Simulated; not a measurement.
An input:

```yaml
crystal:
  lattice:
    - [-1.6902259716, 1.6902259716, 1.6902259716]
    - [1.6902259716, -1.6902259716, 1.6902259716]
    - [1.6902259716, 1.6902259716, -1.6902259716]
  atoms:
    - { symbol: As, position: [0.0, 0.0, 0.0] }
hamiltonian:
  xc: revpbe
  pseudopotentials:
    kind: paw
    paw:
      As: "pseudopotentials/As.paw"
basis:
  ecutwfc: 420
  fft_grid_basis: typed
kpoints:
  mp_grid: { grid: [21, 21, 21], shift: [0, 0, 0] }
magnetization:
  spin_polarized: false
scf:
  occupations: { method: fermi_dirac, width: 0.1 }
```

Output

```
Engine: dft, aarch64-unknown-linux-gnu
Pseudopotentials: kind: paw
Pseudopotential: As, paw, valence charge 15, recommended cutoff 420 eV (normal) 
Functional definition: revPBE
  parameter kappa = 1.245
  parameter beta = 0.06672455060314922
  exchange = pbe_x(kappa = kappa, mu = beta*pi^2/3)
  correlation = pbe_c(beta = beta)
Crystal: 1 atoms, lattice volume = 19.315 Å³
Basis set: ecut = 420 eV, 369 PW (Γ)
Bands: 12, of which v1, the nominal top of the filled ones, is band 8 counted from 1 (7 counted from 0)
Symmetry: 48 space group operations
Space group: Im-3m (ITA 229), of the structure as read, at distance tolerance 2.7e-5 Å
k-points: 286 of 9261
Non-local potential: As, projectors of the file, l = 0: 2, l = 1: 2, l = 2: 3, l = 3: 1
PAW form: soft (Blöchl's): semilocal exchange-correlation on the pseudo side does not see the compensation charge
PAW frozen core: As, regenerated for the run's functional, and the local potential with it (the file was generated under x = pbe(κ = 0.804, μ = 0.2195149727645171), c = pbe(β = 0.06672455060314922))
PAW one-centre angular grid: As, 590 points (default); XC on 64 Gauss nodes
Initial density: superposition of atomic densities (neutral atoms: chi_scale 0, normalization atom), corrected by the library's trained network
Initial wavefunctions: pseudopotential atomic-orbital guess
Functional: x = revpbe(κ = 1.245, μ = 0.2195149727645171), c = pbe(β = 0.06672455060314922)
SCF iter   1: F=—  HF=-4859.842536 eV  |F-HF|=—  |Δ(HF+E_count)|=         —  Δρ=1.31e-3  dr2=9.90e-5  ethr=1.77e-3  ⟨swp⟩=5.0  Hψ=20314  notcnv=0
SCF iter   2: F=—  HF=-4859.842525 eV  |F-HF|=—  |Δ(HF+E_count)|=   1.09e-5  Δρ=7.60e-4  dr2=5.28e-5  ethr=6.60e-7  ⟨swp⟩=2.0  Hψ=7890  notcnv=0
SCF iter   3: F=—  HF=-4859.842565 eV  |F-HF|=—  |Δ(HF+E_count)|=   4.00e-5  Δρ=2.24e-4  dr2=2.67e-6  ethr=3.52e-7  ⟨swp⟩=2.0  Hψ=4110  notcnv=0
SCF iter   4: F=—  HF=-4859.842572 eV  |F-HF|=—  |Δ(HF+E_count)|=   7.19e-6  Δρ=3.42e-5  dr2=1.07e-7  ethr=1.78e-8  ⟨swp⟩=2.0  Hψ=5552  notcnv=0
iter 5 did not close the SCF: its close was put off for the readings that it lacked (scf_convergence_deferred on its scf_iter line)
SCF iter   5: F=-4859.842572 eV  HF=-4859.842572 eV  |F-HF|=1.06e-8  |Δ(HF+E_count)|=   1.90e-7  Δρ=1.29e-5  dr2=2.50e-8  ethr=7.11e-10  ⟨swp⟩=2.5  Hψ=4747  notcnv=0
SCF iter   6: F=-4859.842572 eV  HF=-4859.842572 eV  |F-HF|=8.42e-10  |Δ(HF+E_count)|=   7.51e-9  Δρ=3.39e-6  dr2=1.78e-9  ethr=1.67e-10  ⟨swp⟩=1.0  Hψ=8077  notcnv=0
SCF 1 converged in 6 iterations: F = -4859.842572 eV  dr2 = 1.78e-9
SCF converged after 6 iterations
Free energy (F): -4859.842572 eV
Harris-Foulkes:  -4859.842572 eV  (|F-HF|=8.42e-10)
Internal energy: -4859.824040 eV  (E = F + TS)
E sigma→0 (E₀):  -4859.833306 eV
Entropy (-TS):   -0.018532 eV (-18.532 meV/atom)
Fermi energy:    12.257871 eV
--- Per-component energies (eV) ---
  E_band       = -208.013854
  E_kinetic    = 101.481924
  E_local      = -1462.468289  (includes V_loc(G=0)·N_el)
  E_nonlocal   = -672.074018
  E_hartree    = 834.407943
  E_xc         = -79.050961
  E_vxc        = -78.880867  (∫ρ·V_xc dr)
  E_paw        = -1837.980479  (= ΣΔE_a)
  E_vpaw       = 235.110080  (= ΣTr[D̂ρ^β])
  E_aug_tail   = 0.000009  (compensation charges beyond the density's cutoff)
  E_ewald      = -1743.971854
  E_core_change = -0.168315  (= ΣΔE_core)
  E_smearing   = -0.018532  (= −TS)
  E_closure    = 0.000000  (closes the sum)
  Σ components = -4859.842572   (vs F -4859.842572, Δ=0.00e0)
```

Run time: the run behind this took 1.4 s (wall time) on 2 threads (processor not recorded). The program was a development build.
